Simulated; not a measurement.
# BaIn2As2: further runs on the relaxed cell

The task here is to estimate one member of a computed series from the others.

Computed with an electronic-structure code (DFT PBE, scalar-relativistic, plane waves, PAW, unless a step's input says otherwise).

## The structure to begin with

It takes space group P2/m (No. 10, monoclinic). The conventional cell has a = 10.431 Å, b = 4.381 Å, c = 13.554 Å, α = 90.00°, β = 95.67°, γ = 90.00°. Ba (site symmetry m) has 6 As at 3.34 to 3.44 Å as nearest neighbours. Ba (site symmetry 2/m) has 6 As at 3.25 to 3.31 Å as nearest neighbours. Ba (site symmetry 2/m) has 6 As at 3.26 to 3.31 Å as nearest neighbours. Around In (site symmetry m) lie 3 As at 2.73 to 2.78 Å and 1 In at 2.78 Å. In (site symmetry m) is surrounded by 3 As at 2.76 to 2.79 Å and 1 In at 2.78 Å. In (site symmetry m) is surrounded by 3 As at 2.78 to 2.79 Å and 1 In at 2.90 Å. In (site symmetry m) has 3 As at 2.74 to 2.76 Å and 1 In at 2.86 Å as nearest neighbours. As (site symmetry m) has 3 In at 2.73 to 2.76 Å and 3 Ba at 3.26 to 3.44 Å as nearest neighbours. Only part of the 11 independent sites is listed.

As a file:

```
CELL_PARAMETERS angstrom
10.43147 0.00000 -0.00974
0.00000 4.38091 0.00000
-1.32609 0.00000 13.48902
ATOMIC_POSITIONS crystal
Ba 0.19113 0.50000 0.78172
Ba 0.80887 0.50000 0.21828
Ba 0.50000 0.00000 0.00000
Ba 0.00000 0.00000 0.50000
In 0.19699 0.50000 0.33042
In 0.80301 0.50000 0.66958
In 0.40859 0.50000 0.22085
In 0.59141 0.50000 0.77915
In 0.11605 0.00000 0.06831
In 0.88395 0.00000 0.93169
In 0.39276 0.00000 0.55786
In 0.60724 0.00000 0.44214
As 0.23225 0.50000 0.53272
As 0.76775 0.50000 0.46728
As 0.27003 0.50000 0.03426
As 0.72997 0.50000 0.96574
As 0.04995 0.00000 0.26252
As 0.95005 0.00000 0.73748
As 0.56947 0.00000 0.23908
As 0.43053 0.00000 0.76092
```

This cell was relaxed beforehand with the same method: volume 30.82 Å³/atom, gap on the mesh none (metal).

Set-up of the first run:

Contents of input.yaml:

```yaml
crystal:
  lattice:
    - [10.4314685281, 0.0, -0.0097354349]
    - [0.0, 4.380914264, 0.0]
    - [-1.3260922524, 0.0, 13.4890164753]
  atoms:
    - { symbol: Ba, position: [0.1911316645, 0.5, 0.781720532] }
    - { symbol: Ba, position: [0.8088683355, 0.5, 0.218279468] }
    - { symbol: Ba, position: [0.5, 0.0, 0.0] }
    - { symbol: Ba, position: [0.0, 0.0, 0.5] }
    - { symbol: In, position: [0.1969934481, 0.5, 0.3304207324] }
    - { symbol: In, position: [0.8030065519, 0.5, 0.6695792676] }
    - { symbol: In, position: [0.4085924432, 0.5, 0.2208508721] }
    - { symbol: In, position: [0.5914075568, 0.5, 0.7791491279] }
    - { symbol: In, position: [0.1160517573, 0.0, 0.068307456] }
    - { symbol: In, position: [0.8839482427, 0.0, 0.931692544] }
    - { symbol: In, position: [0.3927572368, 0.0, 0.5578630771] }
    - { symbol: In, position: [0.6072427632, 0.0, 0.4421369229] }
    - { symbol: As, position: [0.2322538146, 0.5, 0.5327170376] }
    - { symbol: As, position: [0.7677461854, 0.5, 0.4672829624] }
    - { symbol: As, position: [0.2700268836, 0.5, 0.0342591971] }
    - { symbol: As, position: [0.7299731164, 0.5, 0.9657408029] }
    - { symbol: As, position: [0.0499520854, 0.0, 0.2625227231] }
    - { symbol: As, position: [0.9500479146, 0.0, 0.7374772769] }
    - { symbol: As, position: [0.5694694267, 0.0, 0.2390802027] }
    - { symbol: As, position: [0.4305305733, 0.0, 0.7609197973] }
basis:
  ecutwfc: 420
kpoints:
  mp_grid: { grid: [4, 8, 4] }
hamiltonian:
  xc: pbesol
scf:
  occupations: { method: gaussian, width: 0.1 }
output:
  forces: true
  stress: true
  eigenvalues: true
relax:
  adjacent_minimum: "off"
  f_tol: 0.005
  max_steps: 50
  cell: { stress_tol: 0.05 }
```

The run is started by

```
$ dft run input.yaml --threads 8 --pin off --max-ram 22528MiB --backend cpu --events-out ev --progress --plain --runs-dir out
```

Steps of the session up to this table: The cell under PBEsol; Relaxing with PBE+D3(BJ); The cell under LDA; The cell under r2SCAN.

One table of the session follows, with a row left open; its other results are not shown here.

It belongs to the step «One structure, several functionals». 

| functional | a (Å) | b (Å) | c (Å) | volume (Å³/atom) | gap on the mesh (eV) |
| --- | --- | --- | --- | --- | --- |
| PBE | 10.431 | 4.381 | 13.554 | 30.82 | 0.00 |
| PBEsol | 10.217 | 4.304 | 13.291 | 29.10 | 0.09 |
| PBE+D3(BJ) | 10.267 | 4.321 | 13.348 | 29.48 | 0.16 |
| LDA | 10.091 | 4.262 | 13.139 | 28.15 | 0.08 |
| r2SCAN | ? | ? | ? | ? | ? |

Estimate the missing values for r2SCAN.

The run gave: a (Å): 10.375; b (Å): 4.334; c (Å): 13.451; volume (Å³/atom): 30.09; gap on the mesh (eV): 0.44. In the column «a (Å)» it lies between PBE+D3(BJ) (10.267) and PBE (10.431).

Wall-clock times with 20 atoms in the input, where recorded: PBE cell relaxation, 2 min; PBE+D3(BJ) cell relaxation, 5.8 min; PBEsol cell relaxation, 6.3 min; LDA cell relaxation, 8.2 min; r2SCAN cell relaxation, 9.5 min. They ran on 8 threads of Arm Neoverse V2. Each time covers all that its run computed. The hosts were shared, so the times are rough. The program was a development build.
